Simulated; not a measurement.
## Energy, volume and coordination in Ga₃SbN₂

Computed with DFT PBE, scalar-relativistic, plane waves, PAW. Settings: cutoff 420 eV, Γ-centred meshes spaced at most about 0.3 Å⁻¹, and about 0.25 Å⁻¹ or finer for metals (2π included), Gaussian smearing. No spin polarisation.

Temperature and zero-point effects are left out. Rows are sorted by volume; energies count from the lowest form computed. Coordination counts N atoms around Ga and Sb (those within 1.25 times the shortest such distance or 1.15 times the sum of covalent radii, 1.27 where that leaves under three; the shortest distance is added where it exceeds 1.18 times the sum of covalent radii; a slash parts the counts of unlike sites). The table shows 5 of 6 forms computed.

| row | form | source | atoms | coordination | V (Å³/atom) | gap on mesh (eV) | ΔE (meV/atom) |
| --- | --- | --- | --- | --- | --- | --- | --- |
| 1 | P6/mmm | invented | 6 | Ga 4, Sb 6 from 3.4 Å | 14.5 | 0 | 217 |
| 2 | P4/mmm | invented | 6 | Ga 4/8 from 3.8 Å, Sb 2 | 15.4 | 0 | 0 |
| 3 | P6mm | invented | 6 | Ga 2, Sb 12 from 3.7 Å | 16.1 | 0 | 13 |
| 4 | R-3m | invented | 6 | Ga 2, Sb 8 from 3.4 Å | 23.3 | 0 | ? |
| 5 | P6/mmm | invented | 6 | Ga 4 from 3.0 Å, Sb 2 | 26.7 | 0 | 900 |

The cell of row 4:

```
Ga Sb N
1.0
     2.91549    1.68326    4.74877
    -2.91549    1.68326    4.74877
     0.00000   -3.36651    4.74877
Ga Sb N
3 1 2
Cartesian
  0.0000 1.6833 4.7488
  1.4577 -0.8416 4.7488
  -1.4577 -0.8416 4.7488
  0.0000 0.0000 7.1232
  0.0000 0.0000 3.7597
  0.0000 0.0000 10.4866
```

Q: How far above the lowest form does the open row lie?

A: 0.32 eV/atom, which puts it above row 1 and below row 5. The shortest distance is 1.95 Å (Ga–N) in row 4 and 2.14 Å (Ga–N) in the lowest form (row 2). The lowest form (row 2) holds Sb–Sb nets (shortest 2.92 Å); in row 4 the shortest Sb–Sb distance is 5.82 Å.

An observed structure of this formula, if there is one, may be missing.

Weakly bound directions are ill-defined at this level, which has no dispersion term (P6/mmm at 26.7 Å³/atom), and this can change margins and order among such cells. These runs have no spin–orbit coupling, which can matter for Sb. The zero gap of R-3m, P6/mmm at 26.7 Å³/atom may come from the functional, which often closes small gaps. Even the lowest of the cells shown lies +0.33 eV/atom against the elements. Cells relaxed within their symmetry can be saddle points. Some candidate types were left out of the draw beforehand, so a known form may be missing.
